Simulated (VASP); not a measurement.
# C: screened Coulomb integrals of an active space by constrained RPA

C, defect, 63 atoms in the cell. PBE, constrained RPA for the effective Coulomb interaction; PAW potentials C_GW (PBE set).

Target states: the levels about the Fermi energy that stand apart from the rest (chosen by energy alone, so states of the host may be among them); Empty bands asked for: 260; Cutoff of the response function (eV): 80.

## Input

INCAR.step1:
```
SYSTEM = C
ENCUT = 420 ; PREC = Normal
ISMEAR = 0 ; SIGMA = 0.05
LASPH = .TRUE. ; EDIFF = 1E-5
GGA = PE ; ISYM = 0
ISPIN = 2 ; MAGMOM = 63*0.05
LREAL = Auto ; ALGO = Fast
IBRION = 2 ; NSW = 25
EDIFFG = -0.04 ; NELM = 80
LWAVE = .FALSE. ; LCHARG = .FALSE.
```

INCAR.step2:
```
SYSTEM = C
ENCUT = 420 ; PREC = Accurate
ISMEAR = -1 ; SIGMA = 0.05
LASPH = .TRUE. ; EDIFF = 1E-7
GGA = PE ; ISYM = 0
ALGO = Normal ; NELM = 150
LWAVE = .TRUE. ; LCHARG = .FALSE.
```

INCAR.step3, as INCAR.step2 but for:
```
- NELM = 150
+ NELM = 40
+ NELMIN = 12
+ NBANDS = 386
+ LOPTICS = .TRUE.
```

INCAR.step4:
```
SYSTEM = C
ENCUT = 420 ; PREC = Accurate
ISMEAR = -1 ; SIGMA = 0.05
LASPH = .TRUE. ; GGA = PE
ISYM = 0 ; ALGO = CRPA
NBANDS = 392 ; ENCUTGW = 80
PRECFOCK = Fast ; LOCALIZED_BASIS = BLOCH
LWAVE = .FALSE. ; LCHARG = .FALSE.
NCRPA_BANDS = 126 127 128 ; NTARGET_STATES = 126 127 128
```

KPOINTS:
```
k-points
0
Gamma
  1 1 1
```

POSCAR.step1:
```
C
1.0
    7.1334800000      0.0000000000      0.0000000000
    0.0000000000      7.1334800000      0.0000000000
    0.0000000000      0.0000000000      7.1334800000
C
63
Direct
    0.7500000000      0.2500000000      0.2500000000
    0.1250000000      0.6250000000      0.3750000000
    1.0000000000      0.5000000000      0.2500000000
    0.1250000000      0.3750000000      0.6250000000
    1.0000000000      0.2500000000      0.5000000000
    0.3750000000      0.3750000000      0.3750000000
    0.2500000000      0.2500000000      0.2500000000
    0.6250000000      0.6250000000      0.3750000000
    0.5000000000      0.5000000000      0.2500000000
    0.8750000000      0.8750000000      0.3750000000
    0.7500000000      0.7500000000      0.2500000000
    0.1250000000      0.1250000000      0.3750000000
    1.0000000000      1.0000000000      0.2500000000
    0.6250000000      0.3750000000      0.6250000000
    0.5000000000      0.2500000000      0.5000000000
    0.8750000000      0.6250000000      0.6250000000
    0.7500000000      0.5000000000      0.5000000000
    0.1250000000      0.8750000000      0.6250000000
    1.0000000000      0.7500000000      0.5000000000
    0.8750000000      0.3750000000      0.8750000000
    0.7500000000      0.2500000000      0.7500000000
    0.1250000000      0.6250000000      0.8750000000
    1.0000000000      0.5000000000      0.7500000000
    0.1250000000      0.3750000000      0.1250000000
    1.0000000000      0.2500000000      1.0000000000
    0.3750000000      0.8750000000      0.3750000000
    0.2500000000      0.7500000000      0.2500000000
    0.6250000000      0.1250000000      0.3750000000
    0.5000000000      1.0000000000      0.2500000000
    0.3750000000      0.6250000000      0.6250000000
    0.2500000000      0.5000000000      0.5000000000
    0.6250000000      0.8750000000      0.6250000000
    0.5000000000      0.7500000000      0.5000000000
    0.8750000000      0.1250000000      0.6250000000
    0.7500000000      1.0000000000      0.5000000000
    0.3750000000      0.3750000000      0.8750000000
    0.2500000000      0.2500000000      0.7500000000
    0.6250000000      0.6250000000      0.8750000000
    0.5000000000      0.5000000000      0.7500000000
    0.8750000000      0.8750000000      0.8750000000
    0.7500000000      0.7500000000      0.7500000000
    0.1250000000      0.1250000000      0.8750000000
    1.0000000000      1.0000000000      0.7500000000
    0.6250000000      0.3750000000      0.1250000000
    0.5000000000      0.2500000000      1.0000000000
    0.8750000000      0.6250000000      0.1250000000
    0.7500000000      0.5000000000      1.0000000000
    0.1250000000      0.8750000000      0.1250000000
    1.0000000000      0.7500000000      1.0000000000
    0.3750000000      0.1250000000      0.6250000000
    0.2500000000      1.0000000000      0.5000000000
    0.3750000000      0.8750000000      0.8750000000
    0.2500000000      0.7500000000      0.7500000000
    0.6250000000      0.1250000000      0.8750000000
    0.5000000000      1.0000000000      0.7500000000
    0.3750000000      0.6250000000      0.1250000000
    0.2500000000      0.5000000000      1.0000000000
    0.6250000000      0.8750000000      0.1250000000
    0.5000000000      0.7500000000      1.0000000000
    0.8750000000      0.1250000000      0.1250000000
    0.7500000000      1.0000000000      1.0000000000
    0.3750000000      0.1250000000      0.1250000000
    0.2500000000      1.0000000000      1.0000000000
```

Commands (each step's output is kept before the next begins):
```
cat potpaw_PBE.64/C_GW/POTCAR > POTCAR
cp INCAR.step1 INCAR
cp POSCAR.step1 POSCAR
mpirun -np 8 vasp_gam > vasp.out
cp CONTCAR POSCAR
rm WAVECAR CHG
cp INCAR.step2 INCAR
mpirun -np 8 vasp_std > vasp.out
cp INCAR.step3 INCAR
mpirun -np 8 vasp_std > vasp.out
cp INCAR.step4 INCAR
mpirun -np 8 vasp_std > vasp.out
```

## Result

- Screened Coulomb integral, mean over all pairs of target states (eV): 1.14
- Bare Coulomb integral, mean over all pairs (eV): 7.21

Target levels:

| Band | Energy (eV) | Occupation |
|---|---|---|
| 126 | 11.44 | 0.33 |
| 127 | 11.44 | 0.33 |
| 128 | 11.44 | 0.33 |

Screened density-density integrals (eV):

| Band | 126 | 127 | 128 |
|---|---|---|---|
| 126 | 1.55 | 0.88 | 1.00 |
| 127 | 0.88 | 1.63 | 0.92 |
| 128 | 1.00 | 0.92 | 1.51 |

Screened exchange integrals (eV):

| Band | 126 | 127 | 128 |
|---|---|---|---|
| 126 | 1.55 | 0.11 | 0.23 |
| 127 | 0.11 | 1.63 | 0.15 |
| 128 | 0.23 | 0.15 | 1.51 |

Bare density-density integrals (eV):

| Band | 126 | 127 | 128 |
|---|---|---|---|
| 126 | 8.59 | 6.31 | 6.72 |
| 127 | 6.31 | 8.88 | 6.43 |
| 128 | 6.72 | 6.43 | 8.47 |

Limits: bands 126, 127 and 128 have equal energies, and equal levels are mixed arbitrarily, so single integrals with them aren't fixed; at Gamma alone the cell of 63 atoms responds, the targets' own transitions included, like a medium with a dielectric constant of 8.1, and the screened values are too low where the host's own constant is smaller; no larger cell was tried.

VASP 6.6.1 took 169 s on 8 cores (Intel Xeon 6975P-C (Granite Rapids)), a shared host.
